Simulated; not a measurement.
# Ta$_{3}$Ge, a known structure type with other elements, at an estimated volume

```
Ge Ta
1.0
     5.12044    0.00000    0.00000
     0.00000    5.12044    0.00000
     0.00000    0.00000    5.12044
Ge Ta
2 6
Cartesian
  0.0000 0.0000 0.0000
  2.5602 2.5602 2.5602
  1.2801 0.0000 2.5602
  2.5602 3.8403 0.0000
  3.8403 0.0000 2.5602
  2.5602 1.2801 0.0000
  0.0000 2.5602 3.8403
  0.0000 2.5602 1.2801
```

Level: r2SCAN, no spin polarisation; 500 eV; 7×7×7 Γ-centred mesh; fermi-dirac occupations (width 0.1 eV); the program, fixed geometry.

Stress: The pressure is 3.2 GPa (compression positive), so with the atoms held at these fractions the cell would first expand.
Electronic structure: It is a metal, with about 8.2 states/eV a cell as the mean within 0.25 eV of the Fermi level, mostly Ta d (86 %).
Formation energy: -0.19 eV an atom against the elements' usual phases (free molecules for gases, crystals otherwise, with no correction for O₂ or N₂), so it is bound against them; other compounds may still compete. Relaxing would lower it.
Charges: Bader charges in e: Ta +0.37, Ge -1.11. In the mean Ta gives up most and Ge takes most.
Contacts: Ta–Ta at 2.56 Å: least valence density 0.53 e/Å³ and ELF 0.35 there. Ge–Ta at 2.86 Å: least valence density 0.25 e/Å³ and ELF 0.20 there. These are pseudo-fields; inside the PAW spheres they differ from the all-electron ones.

Origin: a known structure type with other elements, at an estimated volume, so it need not be a known compound. Caveats: many states at the Fermi level without spin polarisation, so a magnetic state may lie lower.

The run behind this (8 atoms in its input) took 1.9 min of wall time on one thread (processor not recorded). The program was a development build.
